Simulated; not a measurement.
Input

```yaml
crystal:
  lattice:
    - [2.5560625817, 0.0, 0.0]
    - [0.0, 2.5560625817, 0.0]
    - [0.0, 0.0, 2.5560625817]
  atoms:
    - { symbol: Rh, position: [0.0, 0.0, 0.0] }
hamiltonian:
  xc: rpbe
  pseudopotentials:
    kind: paw
    paw:
      Rh: "pseudopotentials/Rh.paw"
basis:
  ecutwfc: 420
  fft_grid_basis: typed
kpoints:
  mp_grid: { grid: [20, 20, 20], shift: [0, 0, 0] }
magnetization:
  spin_polarized: false
scf:
  occupations: { method: fermi_dirac, width: 0.1 }
```

Output

```
Engine: dft, aarch64-unknown-linux-gnu
Pseudopotentials: kind: paw
Pseudopotential: Rh, paw, valence charge 17, recommended cutoff 420 eV (normal) 
Functional definition: RPBE
  parameter kappa = 0.804
  parameter beta = 0.06672455060314922
  exchange = rpbe_x(kappa = kappa, mu = beta*pi^2/3)
  correlation = pbe_c(beta = beta)
Crystal: 1 atoms, lattice volume = 16.700 Å³
Basis set: ecut = 420 eV, 341 PW (Γ)
Bands: 13, of which v1, the nominal top of the filled ones, is band 9 counted from 1 (8 counted from 0)
Symmetry: 48 space group operations
Space group: Pm-3m (ITA 221), of the structure as read, at distance tolerance 2.6e-5 Å
k-points: 286 of 8000
Non-local potential: Rh, projectors of the file, l = 0: 3, l = 1: 2, l = 2: 2, l = 3: 1
PAW form: soft (Blöchl's): semilocal exchange-correlation on the pseudo side does not see the compensation charge
PAW frozen core: Rh, regenerated for the run's functional, and the local potential with it (the file was generated under x = pbe(κ = 0.804, μ = 0.2195149727645171), c = pbe(β = 0.06672455060314922))
PAW one-centre angular grid: Rh, 590 points (default); XC on 64 Gauss nodes
Initial density: superposition of atomic densities (neutral atoms: chi_scale 0, normalization atom), corrected by the library's trained network
Initial wavefunctions: pseudopotential atomic-orbital guess
Functional: x = rpbe, c = pbe(β = 0.06672455060314922)
SCF iter   1: F=—  HF=-6409.646274 eV  |F-HF|=—  |Δ(HF+E_count)|=         —  Δρ=9.22e-3  dr2=1.34e-2  ethr=1.77e-3  ⟨swp⟩=4.8  Hψ=19909  notcnv=0
SCF iter   2: F=—  HF=-6409.643719 eV  |F-HF|=—  |Δ(HF+E_count)|=   2.56e-3  Δρ=3.63e-3  dr2=1.76e-3  ethr=7.91e-5  ⟨swp⟩=1.0  Hψ=6007  notcnv=0
SCF iter   3: F=—  HF=-6409.643557 eV  |F-HF|=—  |Δ(HF+E_count)|=   1.62e-4  Δρ=8.49e-4  dr2=3.95e-5  ethr=1.03e-5  ⟨swp⟩=2.3  Hψ=4830  notcnv=0
SCF iter   4: F=—  HF=-6409.643602 eV  |F-HF|=—  |Δ(HF+E_count)|=   4.56e-5  Δρ=7.14e-5  dr2=6.25e-7  ethr=2.33e-7  ⟨swp⟩=2.2  Hψ=5370  notcnv=0
iter 5 did not close the SCF: its close was put off for the readings that it lacked (scf_convergence_deferred on its scf_iter line)
SCF iter   5: F=-6409.643603 eV  HF=-6409.643603 eV  |F-HF|=1.07e-8  |Δ(HF+E_count)|=   2.57e-7  Δρ=1.10e-5  dr2=1.80e-8  ethr=3.67e-9  ⟨swp⟩=2.0  Hψ=5004  notcnv=0
SCF iter   6: F=-6409.643603 eV  HF=-6409.643603 eV  |F-HF|=9.64e-11  |Δ(HF+E_count)|=   2.16e-9  Δρ=1.09e-6  dr2=1.56e-10  ethr=1.06e-10  ⟨swp⟩=1.0  Hψ=10504  notcnv=0
SCF 1 converged in 6 iterations: F = -6409.643603 eV  dr2 = 1.56e-10
SCF converged after 6 iterations
Free energy (F): -6409.643603 eV
Harris-Foulkes:  -6409.643603 eV  (|F-HF|=9.64e-11)
Internal energy: -6409.583232 eV  (E = F + TS)
E sigma→0 (E₀):  -6409.613417 eV
Entropy (-TS):   -0.060370 eV (-60.370 meV/atom)
Fermi energy:    17.568144 eV
--- Per-component energies (eV) ---
  E_band       = -158.088381
  E_kinetic    = 572.695218
  E_local      = -1887.222074  (includes V_loc(G=0)·N_el)
  E_nonlocal   = 356.502348
  E_hartree    = 674.443999
  E_xc         = -220.857934
  E_vxc        = -276.724582  (∫ρ·V_xc dr)
  E_paw        = -3595.355132  (= ΣΔE_a)
  E_vpaw       = -272.227636  (= ΣTr[D̂ρ^β])
  E_aug_tail   = 0.000956  (compensation charges beyond the density's cutoff)
  E_ewald      = -2309.686503
  E_core_change = -0.104111  (= ΣΔE_core)
  E_smearing   = -0.060370  (= −TS)
  E_closure    = 0.000000  (closes the sum)
  Σ components = -6409.643603   (vs F -6409.643603, Δ=0.00e0)
```

Time and hardware: the run behind this took 1.8 s of wall time on 2 threads of Arm Neoverse V1. The host was shared with other jobs. The program was a development build.
